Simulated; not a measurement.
All numbers below come from DFT PBE, scalar-relativistic, plane waves, PAW. All cells share a 420 eV cutoff and Γ-centred k meshes spaced about 0.3 Å⁻¹ or finer (0.25 for metals, 2π included). No spin polarisation.

This relaxed HfGa2 cell comes from a structure search over trial cells.

```yaml
crystal:
  lattice:
    - [0.00000, 3.71604, 3.71604]
    - [3.71604, 0.00000, 3.71604]
    - [3.71604, 3.71604, 0.00000]
  atoms:
    - { symbol: Hf, position: [0.00000, 0.00000, 0.00000] }
    - { symbol: Hf, position: [0.25000, 0.25000, 0.25000] }
    - { symbol: Ga, position: [0.62500, 0.62500, 0.62500] }
    - { symbol: Ga, position: [0.12500, 0.62500, 0.62500] }
    - { symbol: Ga, position: [0.62500, 0.62500, 0.12500] }
    - { symbol: Ga, position: [0.62500, 0.12500, 0.62500] }
```

Question: Is this structure dynamically stable?

Answer: As far as tested, yes. The phonons on a 2×2×2 q mesh of the computed 6-atom cell show no imaginary mode. (Phonon run: 8×8×8 k mesh, Gaussian smearing of 0.10 eV.) The optical modes at Γ run from 47 to 299 cm⁻¹. The cell is of the cubic Laves (C15) type. Around Hf lie 12 Ga at 3.08 Å and 4 Hf at 3.22 Å; Ga has 6 Ga at 2.63 Å and 6 Hf at 3.08 Å.

These runs have no spin–orbit coupling, which can matter for Hf. Phonons of metals hang on the k mesh and the smearing.

Wall-clock times, where recorded: PBE cell relaxation (6 atoms), 42 s on one thread; PBE phonon run, 8.5 min on 3 threads. They ran on Arm Neoverse V2. Launch command of the longer: `dft run input.yaml --threads 3 --pin off --max-ram 7680MiB --backend cpu --events-out ev --progress --plain --runs-dir out`. Each time covers all that its run computed. The hosts were shared with other jobs. The program was a development build.
